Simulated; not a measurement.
# Al3Ga2P5: a closer look at a trial structure, part 2 of 3

This session takes a relaxed cell of Al3Ga2P5 and sets out to get the carriers' masses and repeat the electronic structure at other levels of theory.

DFT PBE, scalar-relativistic, plane waves, PAW. The steps go on from the part before.

**4. The same geometry with r2SCAN**

Input file input.yaml:

```yaml
crystal:
  lattice:
    - [-1.9470742915, 1.9470742915, 13.7661303498]
    - [1.9470742915, -1.9470742915, 13.7661303498]
    - [1.9470742915, 1.9470742915, -13.7661303498]
  atoms:
    - { symbol: Al, position: [0.8999888321, 0.8999888321, 0.0] }
    - { symbol: Al, position: [0.5, 0.5, 0.0] }
    - { symbol: Al, position: [0.1000111679, 0.1000111679, 0.0] }
    - { symbol: Ga, position: [0.7000139021, 0.7000139021, 0.0] }
    - { symbol: Ga, position: [0.2999860979, 0.2999860979, 0.0] }
    - { symbol: P, position: [0.4499806213, 0.9499806213, 0.5] }
    - { symbol: P, position: [0.0500193787, 0.5500193787, 0.5] }
    - { symbol: P, position: [0.6498031207, 0.1498031207, 0.5] }
    - { symbol: P, position: [0.25, 0.75, 0.5] }
    - { symbol: P, position: [0.8501968793, 0.3501968793, 0.5] }
basis:
  ecutwfc: 500
kpoints:
  mp_grid: { grid: [10, 10, 10] }
  band_path:
    path:
      - [[0.0, 0.0, 0.0], [0.0, 0.0, 0.5], [0.25, 0.25, 0.25], [0.0, 0.5, 0.0], [0.0, 0.0, 0.0], [0.5, 0.5, -0.5], [0.25500128, 0.74499872, -0.25500128]]
      - [[-0.25500128, 0.25500128, 0.25500128], [0.0, 0.0, 0.0]]
      - [[0.0, 0.0, 0.5], [-0.01000256, 0.01000256, 0.5]]
      - [[0.5, 0.5, -0.01000256], [0.5, 0.5, -0.5]]
    npoints: 14
hamiltonian:
  xc: r2scan
scf:
  occupations: { method: gaussian, width: 0.02 }
  n_extra_bands: 25
output:
  forces: true
  stress: true
  eigenvalues: true
  populations: true
  dos: { projected: true, de: 0.02, nscf_kmesh: { grid: [15, 15, 15] } }
  bader: true
```

On the command line:

```sh
> dft run input.yaml --threads 4 --pin off --max-ram 8192MiB --backend cpu --events-out ev --progress --plain --runs-dir out
```

Standard output:

```text
Warning: RAYON_NUM_THREADS=4 ignored (pool sized by the plan → 4); use --threads N
basis.fft_grid_basis auto: the FFT boxes are laid along the combinations [[1, 0, 1], [0, 1, 1], [0, 0, 1]] of the cell's own vectors, 3.894, 3.894 and 14.039 Å long. The dense box has 30×30×108 points. Along the cell's own vectors, as sized, it would have 108×108×108, 12.96 times as many. Of the 8 symmetry operations that the crystal satisfies within crystal.symmetry.tolerance (time reversal apart; of a slab, those that keep its plane) the dense box along the cell's own vectors carries 8, and the one as laid loses 6 of those. basis.fft_grid_basis: typed keeps the cell's own vectors: state it where this run's energies or levels are differenced outside the engine with another run's, or held beside a run that keeps those vectors.
scf.n_extra_bands = 25 over 30 filled bands (N_el = 60.0): the run solves 55 bands
Engine: dft, x86_64-unknown-linux-gnu
Pseudopotentials: kind: paw
Pseudopotential: Al, paw, valence charge 3, recommended cutoff 500 eV (meta_gga), Al.paw
Pseudopotential: Ga, paw, valence charge 13, recommended cutoff 500 eV (meta_gga), Ga.paw
Pseudopotential: P, paw, valence charge 5, recommended cutoff 500 eV (meta_gga), P.paw
Functional definition: r2SCAN
  parameter k0 = 0.174
  parameter k1 = 0.065
  parameter a1 = 4.9479
  exchange = r2scan_x(k0 = k0, k1 = k1, a1 = a1)
  correlation = r2scan_c
Crystal: 10 atoms, lattice volume = 208.755 Å³
Basis set: ecut = 500 eV, 5291 PW (Γ), FFT grids on a1+a3, a2+a3, a3, exchange–correlation on 120×120×432 points (64 copies of the dense FFT grid, shifted against one another)
Bands: 55, of which v1, the nominal top of the filled ones, is band 30 counted from 1 (29 counted from 0)
Symmetry: 8 space group operations
Space group: I-4m2 (ITA 119), of the structure as read, at distance tolerance 5.9e-5 Å
k-points: 102 of 1000 (time reversal used)
Non-local potential: Al, projectors of the file, l = 0: 2, l = 1: 2, l = 2: 1
Non-local potential: Ga, projectors of the file, l = 0: 2, l = 1: 2, l = 2: 3, l = 3: 1
Non-local potential: P, projectors of the file, l = 0: 2, l = 1: 2, l = 2: 2
PAW form: soft (Blöchl's): semilocal exchange-correlation on the pseudo side does not see the compensation charge
PAW frozen core: Al, regenerated for the run's functional (the file was generated under x = pbe(κ = 0.804, μ = 0.2195149727645171), c = pbe(β = 0.06672455060314922))
PAW frozen core: Ga, regenerated for the run's functional (the file was generated under x = pbe(κ = 0.804, μ = 0.2195149727645171), c = pbe(β = 0.06672455060314922))
PAW frozen core: P, regenerated for the run's functional (the file was generated under x = pbe(κ = 0.804, μ = 0.2195149727645171), c = pbe(β = 0.06672455060314922))
PAW one-centre angular grid: Al, 302 points (default); XC on 160 Gauss nodes
PAW one-centre angular grid: Ga, 590 points (default); XC on 160 Gauss nodes
PAW one-centre angular grid: P, 302 points (default); XC on 160 Gauss nodes
Initial density: superposition of atomic densities (neutral atoms: chi_scale 0, normalization atom), corrected by the library's trained network
Initial wavefunctions: pseudopotential atomic-orbital guess
Functional: x = r2scan, c = r2scan; τ floored in thin density (d = 2e-4 eV/Å³)
SCF iter   1: F=—  HF=-13004.031425 eV  |F-HF|=—  |Δ(HF+E_count)|=         —  Δρ=5.81e-3  dr2=5.39e-2  dr2_τ=4.88e-2  ethr=1.77e-3  ⟨swp⟩=8.0  Hψ=31943  notcnv=0  defer=557
preconditioner: auto → Resta (q_TF=auto, 2.216 Å⁻¹)  ε∞=2.8  [insulator: Δε(μ)=1.864 eV  Ē_g=14.760 eV  σ=0.020 eV  W_gap=1.00  n_scr=32 (ndim 8)  ℏωp=19.9 eV  f_vac=0.000  D(μ)=0.00/eV (n_scr^D=0)  ε∞_Penn≈2.8]
SCF iter   2: F=—  HF=-13004.129531 eV  |F-HF|=—  |Δ(HF+E_count)|=   9.81e-2  Δρ=2.13e-3  dr2=9.99e-3  dr2_τ=2.45e-4  ethr=8.99e-5  ⟨swp⟩=3.0  Hψ=10740  notcnv=0  defer=1963
SCF iter   3: F=—  HF=-13004.127717 eV  |F-HF|=—  |Δ(HF+E_count)|=   1.81e-3  Δρ=1.59e-3  dr2=3.87e-3  dr2_τ=4.06e-5  ethr=1.67e-5  ⟨swp⟩=2.0  Hψ=7297  notcnv=0  defer=1963
SCF iter   4: F=—  HF=-13004.127657 eV  |F-HF|=—  |Δ(HF+E_count)|=   5.97e-5  Δρ=2.94e-4  dr2=2.73e-4  dr2_τ=6.28e-6  ethr=6.45e-6  ⟨swp⟩=2.2  Hψ=5726  notcnv=0  defer=1963
SCF iter   5: F=—  HF=-13004.127621 eV  |F-HF|=—  |Δ(HF+E_count)|=   3.60e-5  Δρ=8.07e-5  dr2=2.32e-5  dr2_τ=6.22e-7  ethr=4.55e-7  ⟨swp⟩=2.1  Hψ=5182  notcnv=0  defer=1963
SCF iter   6: F=—  HF=-13004.127640 eV  |F-HF|=—  |Δ(HF+E_count)|=   1.82e-5  Δρ=3.47e-5  dr2=5.62e-6  dr2_τ=1.53e-7  ethr=3.87e-8  ⟨swp⟩=3.4  Hψ=7827  notcnv=0  defer=1963
SCF iter   7: F=—  HF=-13004.127639 eV  |F-HF|=—  |Δ(HF+E_count)|=   3.19e-7  Δρ=8.00e-6  dr2=2.55e-7  dr2_τ=4.72e-9  ethr=9.36e-9  ⟨swp⟩=2.0  Hψ=6649  notcnv=0  defer=1963
SCF iter   8: F=-13004.127639 eV  HF=-13004.127639 eV  |F-HF|=7.51e-10  |Δ(HF+E_count)|=   8.80e-8  Δρ=1.49e-6  dr2=7.78e-9  dr2_τ=1.87e-10  ethr=1.67e-10  ⟨swp⟩=14.1  Hψ=36237  notcnv=0
SCF 1 converged in 8 iterations: F = -13004.127639 eV  dr2 = 7.78e-9
NSCF: frozen V_eff on 130 k-points
NSCF: frozen V_eff on 288 k-points
SCF converged after 8 iterations
Free energy (F): -13004.127639 eV
Harris-Foulkes:  -13004.127639 eV  (|F-HF|=7.51e-10)
Internal energy: -13004.127639 eV  (E = F + TS)
E sigma→0 (E₀):  -13004.127639 eV
Fermi energy:    6.362049 eV
--- Per-component energies (eV) ---
  E_band       = -160.878867
  E_kinetic    = 649.208628
  E_local      = -7004.074212  (includes V_loc(G=0)·N_el)
  E_nonlocal   = 1050.616947
  E_hartree    = 3278.813172
  E_xc         = -527.157307
  E_vxc        = -537.211588  (∫ρ·V_xc dr)
  E_paw        = -8307.357150  (= ΣΔE_a)
  E_vpaw       = -901.228366  (= ΣTr[D̂ρ^β])
  E_aug_tail   = -0.000097  (compensation charges beyond the density's cutoff)
  E_vtau       = 24.180363  (kinetic-family band-sum trace: ∫τ·v_τ [+ j·A + Jᵃ·Aᵃ] dr)
  E_ewald      = -2142.236945
  E_core_change = -1.940675  (= ΣΔE_core)
  E_smearing   = -0.000000  (= −TS)
  E_closure    = -0.000000  (closes the sum)
  Σ components = -13004.127639   (vs F -13004.127639, Δ=0.00e0)
--- Forces (eV/Å), atoms counted from 1 ---
  atom   1  Al    -0.00000000     0.00000000    -0.01274459
  atom   2  Al    -0.00000000     0.00000000     0.00000000
  atom   3  Al    -0.00000000     0.00000000     0.01274459
  atom   4  Ga    -0.00000000     0.00000000     0.01149457
  atom   5  Ga    -0.00000000     0.00000000    -0.01149457
  atom   6  P      0.00000000    -0.00000000    -0.00076075
  atom   7  P      0.00000000    -0.00000000     0.00076075
  atom   8  P      0.00000000     0.00000000     0.07527120
  atom   9  P     -0.00000000     0.00000000     0.00000000
  atom  10  P      0.00000000     0.00000000    -0.07527120
  max |Σ_I F_I| component: 4.16e-17 eV/Å
--- Stress (GPa, compression-positive) ---
       -1.783236       0.000000      -0.000000
        0.000000      -1.783236       0.000000
       -0.000000       0.000000      -1.823526
  P = ⅓ Tr σ = -1.7967 GPa (-17.967 kbar)
--- Band table (eV; the first three rows and the last of 102) ---
  k-point 0: bands = ["-9.3582", "-9.2991", "-9.2521", "-9.2521", "-9.2204", "-9.2204", "-9.1892", "-9.1727", "-9.1595", "-9.1491", "-6.8884", "-6.2092", "-6.1687", "-4.7632", "-4.6046", "-0.2278", "0.3608", "2.8514", "3.0583", "3.1463", "3.1463", "3.2185", "3.2185", "4.2607", "4.2607", "4.3050", "4.3050", "5.3880", "5.4112", "5.4112", "7.3487", "7.6729", "8.0585", "8.1460", "8.4692", "8.8027", "8.9040", "10.0056", "10.0059", "10.0059", "10.1317", "10.1592", "11.8640", "11.8640", "12.0007", "12.0007", "13.0634", "13.2180", "14.6656", "15.0386", "15.2240", "15.2240", "15.4557", "15.6427", "15.6471"]
  k-point 1: bands = ["-9.3541", "-9.2952", "-9.2614", "-9.2501", "-9.2253", "-9.2226", "-9.1851", "-9.1709", "-9.1609", "-9.1517", "-6.7240", "-6.0696", "-6.0279", "-4.7015", "-4.5412", "-0.2681", "0.3471", "2.2533", "2.4158", "2.7458", "2.8025", "3.0163", "3.1061", "3.8253", "3.8781", "4.4121", "4.6535", "4.8031", "5.0277", "5.0461", "8.0723", "8.4179", "8.7535", "8.8099", "9.1685", "9.5072", "9.5783", "9.6633", "10.2015", "10.2238", "10.5746", "10.5893", "11.3942", "11.4795", "11.6803", "11.7553", "13.4344", "13.4691", "13.5793", "13.7220", "14.0496", "15.1117", "15.3970", "15.4268", "15.5837"]
  k-point 2: bands = ["-9.3492", "-9.2879", "-9.2804", "-9.2424", "-9.2323", "-9.2252", "-9.1765", "-9.1698", "-9.1625", "-9.1584", "-6.2478", "-5.6716", "-5.6278", "-4.5506", "-4.3922", "-0.4061", "0.2654", "1.3089", "1.4906", "2.0764", "2.0848", "2.8816", "2.9846", "3.0494", "3.0911", "3.1202", "4.2834", "4.2960", "4.7811", "4.7972", "8.6372", "9.4352", "9.4943", "9.6689", "9.9980", "10.2461", "10.5687", "10.7358", "11.0815", "11.1031", "11.1835", "11.1935", "11.3347", "11.3704", "11.8417", "11.8839", "11.9459", "11.9699", "12.9316", "13.2247", "13.6603", "14.4667", "14.5657", "15.3696", "15.4681"]
  k-point 101: bands = ["-9.3582", "-9.2991", "-9.2520", "-9.2520", "-9.2204", "-9.2204", "-9.1891", "-9.1727", "-9.1595", "-9.1491", "-6.8268", "-6.5442", "-5.5369", "-5.4427", "-4.2472", "-0.5993", "1.3618", "1.5019", "3.0280", "3.0280", "3.5931", "3.5931", "3.6537", "3.6537", "4.2833", "4.7044", "4.8804", "4.8804", "5.1676", "5.1676", "7.3127", "7.7713", "8.0115", "8.0853", "8.8046", "9.1229", "9.3655", "9.5622", "9.7226", "9.7237", "10.4701", "10.4701", "10.7038", "10.7038", "13.5296", "13.5296", "13.6288", "13.6681", "13.6681", "14.0835", "14.6177", "14.6845", "14.7520", "15.3347", "16.1992"]
--- Löwdin populations: 10 sites ---
  site symbol       q [e]
     0     Al      2.5643
     1     Al      2.5600
     2     Al      2.5643
     3     Ga     12.9163
     4     Ga     12.9163
     5      P      5.3765
     6      P      5.3765
     7      P      5.2023
     8      P      5.0225
     9      P      5.2023
  spilling = 0.004979 (of n_electrons = 60.000000)
--- Bader charges: 10 sites ---
  site symbol  charge [e]  shift [e]
     0     Al      2.1767     0.0006
     1     Al      2.1760     0.0006
     2     Al      2.1767     0.0006
     3     Ga      0.9110     0.0013
     4     Ga      0.9110     0.0013
     5      P     -2.1752     0.0006
     6      P     -2.1752     0.0006
     7      P     -1.5466     0.0009
     8      P     -0.9078     0.0014
     9      P     -1.5466     0.0009
  estimated error of the sums over rays = 4.3e-4 e
```

Run time: 3.9 min. Hardware: 4 threads of Intel Xeon Platinum 8375C at 2.90GHz (Ice Lake), shared host; peak memory 2.9 GiB.

Per atom:

```
atom  Löwdin electrons  Bader charge (e)  Bader volume (Å³)
 Al1              2.56             +2.18                6.5
 Al2              2.56             +2.18                6.5
 Al3              2.56             +2.18                6.5
 Ga4             12.92             +0.91               15.2
 Ga5             12.92             +0.91               15.2
  P6              5.38             -2.18               35.3
  P7              5.38             -2.18               35.3
  P8              5.20             -1.55               30.9
  P9              5.02             -0.91               26.5
 P10              5.20             -1.55               30.9
```

The Löwdin counts miss 0.30 of the 60 electrons, which the atomic orbitals do not span, so they are no charges.

bands.tsv at the labelled points (eV, zero at the valence-band top; the bands nearest the gap):

| point | band 27 | band 28 | band 29 | band 30 | band 31 | band 32 | band 33 | band 34 |
| --- | --- | --- | --- | --- | --- | --- | --- | --- |
| Γ | -1.11 | -0.02 | 0.00 | 0.00 | 1.94 | 2.26 | 2.65 | 2.73 |
| X | -2.66 | -2.63 | -2.38 | -2.38 | 1.91 | 2.47 | 2.50 | 2.80 |
| P | -2.48 | -2.48 | -2.47 | -2.45 | 2.09 | 2.11 | 2.57 | 2.81 |
| N | -1.00 | -0.94 | -0.90 | -0.88 | 2.58 | 3.02 | 3.54 | 3.89 |
| Γ | -1.11 | -0.02 | 0.00 | 0.00 | 1.94 | 2.26 | 2.65 | 2.73 |
| M | -0.53 | -0.53 | -0.24 | -0.24 | 1.90 | 2.36 | 2.60 | 2.67 |
| S | -1.03 | -1.00 | -0.91 | -0.87 | 2.70 | 2.88 | 3.65 | 3.85 |
| S0 | -1.03 | -1.00 | -0.91 | -0.87 | 2.70 | 2.88 | 3.65 | 3.85 |
| Γ | -1.11 | -0.02 | 0.00 | 0.00 | 1.94 | 2.26 | 2.65 | 2.73 |
| X | -2.66 | -2.63 | -2.38 | -2.38 | 1.91 | 2.47 | 2.50 | 2.80 |
| R | -2.66 | -2.63 | -2.38 | -2.38 | 1.92 | 2.48 | 2.50 | 2.80 |
| G | -2.66 | -2.63 | -2.38 | -2.38 | 1.92 | 2.48 | 2.50 | 2.80 |
| M | -0.53 | -0.53 | -0.24 | -0.24 | 1.90 | 2.36 | 2.60 | 2.67 |

Highest filled and lowest empty level along the path:

```
distance (1/Å)  highest filled (eV)  lowest empty (eV)
          0.00                 0.00               1.94
          0.33                -0.54               3.28
          0.65                -1.23               2.64
          0.98                -2.21               2.00
          1.16                -2.38               1.92
          1.19                -2.39               1.95
          1.22                -2.42               2.01
          1.25                -2.45               2.09
          1.49                -2.19               2.33
          1.72                -1.50               3.03
          1.95                -1.00               2.85
          2.18                -0.69               2.63
          2.41                -0.28               2.82
          2.64                -0.06               2.38
          2.88                 0.00               1.94
          2.94                -0.03               1.93
          3.01                -0.12               1.91
          3.07                -0.22               1.90
          3.22                -0.23               2.05
          3.44                -0.29               2.50
          3.67                -0.49               2.94
          3.90                -0.87               2.70
          4.07                -0.60               2.56
          4.31                -0.21               2.79
          4.54                -0.03               2.26
          4.72                -2.38               1.91
          4.72                -2.38               1.91
          4.73                -2.38               1.92
          4.74                -2.38               1.92
          4.82                -2.44               2.07
          5.14                -1.49               3.08
          5.46                -0.50               3.67
          5.78                -0.18               2.00
```

Counts of states by energy window (eV from the valence-band top), total and by projection:

| from | to | total | Al 3s | Al 3p | Ga 4s | Ga 4p | P 3s | P 3p |
| --- | --- | --- | --- | --- | --- | --- | --- | --- |
| -6 | -5 | 4.56 | 0.89 | 0.27 | 0.61 | 0.18 | 0.19 | 2.38 |
| -5 | -4 | 2.36 | 0.43 | 0.17 | 0.13 | 0.08 | 0.23 | 1.29 |
| -4 | -3 | 4.09 | 0.17 | 0.66 | 0.10 | 0.47 | 0.16 | 2.48 |
| -3 | -2 | 6.98 | 0.17 | 1.16 | 0.10 | 0.82 | 0.14 | 4.53 |
| -2 | -1 | 7.61 | 0.09 | 1.06 | 0.05 | 0.78 | 0.07 | 5.47 |
| -1 | 0 | 3.10 | 0.02 | 0.26 | 0.01 | 0.28 | 0.01 | 2.46 |
| 0 | 1 | 0.00 | 0.00 | 0.00 | 0.00 | 0.00 | 0.00 | 0.00 |
| 1 | 2 | 0.01 | 0.00 | 0.01 | 0.00 | 0.00 | 0.00 | 0.00 |
| 2 | 3 | 2.23 | 0.14 | 0.57 | 0.24 | 0.28 | 0.33 | 0.34 |
| 3 | 4 | 6.69 | 0.72 | 1.36 | 0.71 | 0.76 | 0.77 | 1.35 |
| 4 | 5 | 6.07 | 0.65 | 1.36 | 0.19 | 0.97 | 0.47 | 1.14 |
| 5 | 6 | 7.66 | 0.44 | 2.13 | 0.15 | 1.42 | 0.33 | 1.38 |
| 6 | 7 | 6.44 | 0.34 | 1.53 | 0.12 | 1.03 | 0.29 | 1.23 |

Below -6 eV lie 31 or so more states.

(Part 2 of 3 ends here.)
